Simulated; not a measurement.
Below is a relaxed structure of GePt. The cell was found from a structure generator's guess, not taken from experiment.

All numbers below come from an electronic-structure code, DFT PBE, scalar-relativistic, plane waves, PAW. Cutoff 420 eV, Γ-centred mesh, Gaussian smearing, no spin polarisation.

```yaml
crystal:
  lattice:
    - [0.00000, 2.60612, 2.60612]
    - [2.60612, 0.00000, 2.60612]
    - [2.60612, 2.60612, 0.00000]
  atoms:
    - { symbol: Ge, position: [0.00000, 0.00000, 0.00000] }
    - { symbol: Pt, position: [0.50000, 0.50000, 0.50000] }
```

Formation energies are uncorrected and refer to the elements' standard structures at the same level.

Q: Find its symmetry and describe it.

A: Fm-3m (No. 225), the rock salt type. Conventional cell: a = 5.212 Å. Ge is surrounded by 6 Pt at 2.61 Å; Pt is surrounded by 6 Ge at 2.61 Å.

Q: What is its formation energy per atom?

A: −0.20 eV/atom.

Q: Is it a metal?

A: Yes, bands cross the Fermi level on the 14×14×14 mesh.

Q: From what recipe could a structure generator have reached it?

A: One such recipe: species swapped into a database cell of SmSe (Fm-3m, No. 225). Other recipes can lead to the same cell.

The last run used a 14×14×14 mesh for its 2-atom cell and Gaussian smearing of 0.10 eV. Spin–orbit coupling, which can matter for Pt, is left out. A structure relaxed within its symmetry needn't be a true minimum. Another cell of the same search, in Pnma, lies 265 meV/atom lower, so this cell isn't the stable form at this level.

Run times: 3 of the runs behind this (PBE cell relaxation; inputs of 2 to 8 atoms) needed 1.7 to 74 s of wall time each, on one thread of AMD EPYC 9R45 (Zen 5). Launch command: `dft run input.yaml --threads 1 --pin off --max-ram 2560MiB --backend cpu --events-out ev --progress --plain --runs-dir out`. The hosts were shared, and the program was a development build.
